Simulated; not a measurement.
An input:

```yaml
crystal:
  lattice:
    - [0.0, 2.7323897059, 2.7323897059]
    - [2.7323897059, 0.0, 2.7323897059]
    - [2.7323897059, 2.7323897059, 0.0]
  atoms:
    - { symbol: Rh, position: [0.125, 0.125, 0.125] }
    - { symbol: Rh, position: [0.875, 0.875, 0.875] }
hamiltonian:
  xc: r2scan
  pseudopotentials:
    kind: paw
    paw:
      Rh: "pseudopotentials/Rh.paw"
basis:
  ecutwfc: 500
  fft_grid_basis: typed
kpoints:
  mp_grid: { grid: [16, 16, 16], shift: [0, 0, 0] }
magnetization:
  spin_polarized: false
scf:
  occupations: { method: fermi_dirac, width: 0.1 }
```

and its output:

```
Engine: dft, x86_64-unknown-linux-gnu
Pseudopotentials: kind: paw
Pseudopotential: Rh, paw, valence charge 17, recommended cutoff 500 eV (meta_gga) 
Functional definition: r2SCAN
  parameter k0 = 0.174
  parameter k1 = 0.065
  parameter a1 = 4.9479
  exchange = r2scan_x(k0 = k0, k1 = k1, a1 = a1)
  correlation = r2scan_c
Crystal: 2 atoms, lattice volume = 40.800 Å³
Basis set: ecut = 500 eV, 1037 PW (Γ), exchange–correlation on 120×120×120 points (64 copies of the dense FFT grid, shifted against one another)
Bands: 21, of which v1, the nominal top of the filled ones, is band 17 counted from 1 (16 counted from 0)
Symmetry: 48 space group operations
Space group: Fd-3m (ITA 227), of the structure as read, at distance tolerance 3.4e-5 Å
k-points: 145 of 4096
Non-local potential: Rh, projectors of the file, l = 0: 3, l = 1: 2, l = 2: 2, l = 3: 1
PAW form: soft (Blöchl's): semilocal exchange-correlation on the pseudo side does not see the compensation charge
PAW frozen core: Rh, regenerated for the run's functional (the file was generated under x = pbe(κ = 0.804, μ = 0.2195149727645171), c = pbe(β = 0.06672455060314922))
PAW one-centre angular grid: Rh, 590 points (default); XC on 160 Gauss nodes
Initial density: superposition of atomic densities (neutral atoms: chi_scale 0, normalization atom), corrected by the library's trained network
Initial wavefunctions: pseudopotential atomic-orbital guess
Functional: x = r2scan, c = r2scan; τ floored in thin density (d = 2e-4 eV/Å³)
SCF iter   1: F=—  HF=-12828.347669 eV  |F-HF|=—  |Δ(HF+E_count)|=         —  Δρ=1.25e-2  dr2=4.17e-2  dr2_τ=2.08e-2  ethr=1.77e-3  ⟨swp⟩=5.8  Hψ=13543  notcnv=0
SCF iter   2: F=—  HF=-12828.349107 eV  |F-HF|=—  |Δ(HF+E_count)|=   1.44e-3  Δρ=3.01e-3  dr2=2.12e-3  dr2_τ=7.52e-4  ethr=1.23e-4  ⟨swp⟩=2.1  Hψ=5957  notcnv=0
SCF iter   3: F=—  HF=-12828.351104 eV  |F-HF|=—  |Δ(HF+E_count)|=   2.00e-3  Δρ=2.12e-3  dr2=1.90e-3  dr2_τ=1.68e-4  ethr=6.24e-6  ⟨swp⟩=2.0  Hψ=5557  notcnv=0
SCF iter   4: F=—  HF=-12828.350608 eV  |F-HF|=—  |Δ(HF+E_count)|=   4.96e-4  Δρ=3.29e-4  dr2=5.04e-5  dr2_τ=1.75e-6  ethr=5.57e-6  ⟨swp⟩=2.0  Hψ=4336  notcnv=0
SCF iter   5: F=—  HF=-12828.350645 eV  |F-HF|=—  |Δ(HF+E_count)|=   3.72e-5  Δρ=5.38e-5  dr2=6.78e-7  dr2_τ=1.25e-7  ethr=1.48e-7  ⟨swp⟩=2.1  Hψ=4733  notcnv=0
SCF iter   6: F=-12828.350645 eV  HF=-12828.350645 eV  |F-HF|=5.28e-9  |Δ(HF+E_count)|=   3.87e-7  Δρ=3.67e-6  dr2=3.25e-9  dr2_τ=4.32e-10  ethr=2.94e-10  ⟨swp⟩=3.0  Hψ=7886  notcnv=0
SCF 1 converged in 6 iterations: F = -12828.350645 eV  dr2 = 3.25e-9
SCF converged after 6 iterations
Free energy (F): -12828.350645 eV
Harris-Foulkes:  -12828.350645 eV  (|F-HF|=5.28e-9)
Internal energy: -12828.249239 eV  (E = F + TS)
E sigma→0 (E₀):  -12828.299942 eV
Entropy (-TS):   -0.101406 eV (-50.703 meV/atom)
Fermi energy:    13.657508 eV
--- Per-component energies (eV) ---
  E_band       = -498.759567
  E_kinetic    = 1143.837198
  E_local      = -4663.740567  (includes V_loc(G=0)·N_el)
  E_nonlocal   = 715.413596
  E_hartree    = 1719.542853
  E_xc         = -430.312231
  E_vxc        = -623.534310  (∫ρ·V_xc dr)
  E_paw        = -7210.137565  (= ΣΔE_a)
  E_vpaw       = -552.229919  (= ΣTr[D̂ρ^β])
  E_aug_tail   = 0.001155  (compensation charges beyond the density's cutoff)
  E_vtau       = 42.407161  (kinetic-family band-sum trace: ∫τ·v_τ [+ j·A + Jᵃ·Aᵃ] dr)
  E_ewald      = -4102.113761
  E_core_change = -0.739919  (= ΣΔE_core)
  E_smearing   = -0.101406  (= −TS)
  E_closure    = 0.000000  (closes the sum)
  Σ components = -12828.350645   (vs F -12828.350645, Δ=0.00e0)
```

Command:

```sh
dft run input.yaml --threads 1 --pin off --max-ram 3584MiB --backend cpu --events-out ev --progress --plain --runs-dir out
```

On 1 thread of Intel(R) Xeon(R) Platinum 8259CL CPU @ 2.50GHz (Skylake/Cascade Lake) (shared host) this took about 12 s of wall time and 12 s of CPU time.
